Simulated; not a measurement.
Structure search for Ti2Te2Se

Computed with an electronic-structure code, DFT PBE, scalar-relativistic, plane waves, PAW. Settings: cutoff 420 eV, Γ-centred meshes spaced at most about 0.3 Å⁻¹, and about 0.25 Å⁻¹ or finer for metals (2π included), Gaussian smearing. No spin polarisation.

Energies over the elements count from the elements' standard structures at the same level, with no fitted energy shifts.

Temperature and zero-point effects are left out. Only the structures computed here compete, so a lower one can exist. Weakly bound directions are ill-defined at this level, which has no dispersion term (P4/mmm), and this can change margins and order among such cells. Spin–orbit coupling, which can matter for Te, is left out. The reference forms of Se and Te are held partly by dispersion forces, which this level lacks.

Invented guesses were relaxed alike, and ends that match in structure were merged. ΔE counts from the first row. Coordination counts Se or Te atoms around Ti (for each partner element, those within 1.25 times its shortest distance or 1.15 times the sum of covalent radii, where it is the nearest in units of that sum or under 1.3). The ends were matched against large subsets of the Crystallography Open Database and the Materials Project, so a missing match doesn't prove that a structure is unreported.

| # | reached from | type and space group | atoms | Å³/atom | coordination | ΔE (meV/atom) | gap on mesh (eV) | in databases |
| --- | --- | --- | --- | --- | --- | --- | --- | --- |
| 1 | Tm2Ni2Pb type (Cmmm) | Cmmm (No. 65) | 5 | 23.5 | Ti 7 | 0 | 0.00 | no match |
| 2 | BaAs2Pd2 type (P4/mmm) | P4/mmm (No. 123) | 5 | 25.3 | Ti 4 | 598 | 0.00 | no match |
| 3 | random cell | P6/mmm (No. 191) | 5 | 28.5 | Ti 6 | 654 | 0.00 | no match |
| 4 | random cell | P6/mmm (No. 191) | 5 | 31.1 | Ti 3 | 1027 | 0.00 | no match |

The lowest: Space group Cmmm (No. 65), orthorhombic, a = 4.773 Å, b = 13.649 Å, c = 3.602 Å. Ti is surrounded by 1 Se at 2.41 Å and 6 Te at 2.84–3.00 Å; around Te lie 6 Ti at 2.84–3.00 Å, 2 Te at 3.39 Å, 2 Te at 3.60 Å and 4 Se at 3.72 Å; around Se lie 2 Ti at 2.41 Å, 2 Se at 3.60 Å and 8 Te at 3.72 Å. Its energy over the elements is −0.62 eV/atom. It lies below the elements, which doesn't yet make it stable against other compounds or structures. An observed structure of this formula, if there is one, may be missing.

```cif
data_structure
_symmetry_space_group_name_H-M 'Cmmm'
_symmetry_Int_Tables_number 65
_cell_length_a 4.7735
_cell_length_b 13.6486
_cell_length_c 3.6022
_cell_angle_alpha 90.000
_cell_angle_beta 90.000
_cell_angle_gamma 90.000
_cell_volume 234.68
loop_
_atom_site_label
_atom_site_type_symbol
_atom_site_symmetry_multiplicity
_atom_site_Wyckoff_symbol
_atom_site_fract_x
_atom_site_fract_y
_atom_site_fract_z
_atom_site_occupancy
Ti1 Ti 4 i 0.00000 0.17678 0.00000 1
Te1 Te 4 j 0.00000 0.33813 0.50000 1
Se1 Se 2 a 0.00000 0.00000 0.00000 1
```

The second: Space group P4/mmm (No. 123), tetragonal, a = 3.810 Å, c = 8.707 Å. Ti is surrounded by 4 Ti at 2.69 Å and 4 Te at 2.82 Å; Te is surrounded by 4 Ti at 2.82 Å and 4 Se at 3.52 Å; Se has 8 Te at 3.52 Å and 4 Se at 3.81 Å. Counting Se or Te atoms around Ti, the first has Ti 7 and the second has Ti 4. Cells relaxed within their symmetry can be saddle points.

```
Ti Te Se
1.0
     3.80978    0.00000    0.00000
     0.00000    3.80978    0.00000
     0.00000    0.00000    8.70685
Ti Te Se
2 2 1
Direct
  0.50000 0.00000 0.50000
  0.00000 0.50000 0.50000
  0.50000 0.50000 0.73910
  0.50000 0.50000 0.26090
  0.00000 0.00000 0.00000
```

Some types were kept out of the candidates beforehand, so the set may lack a known form.
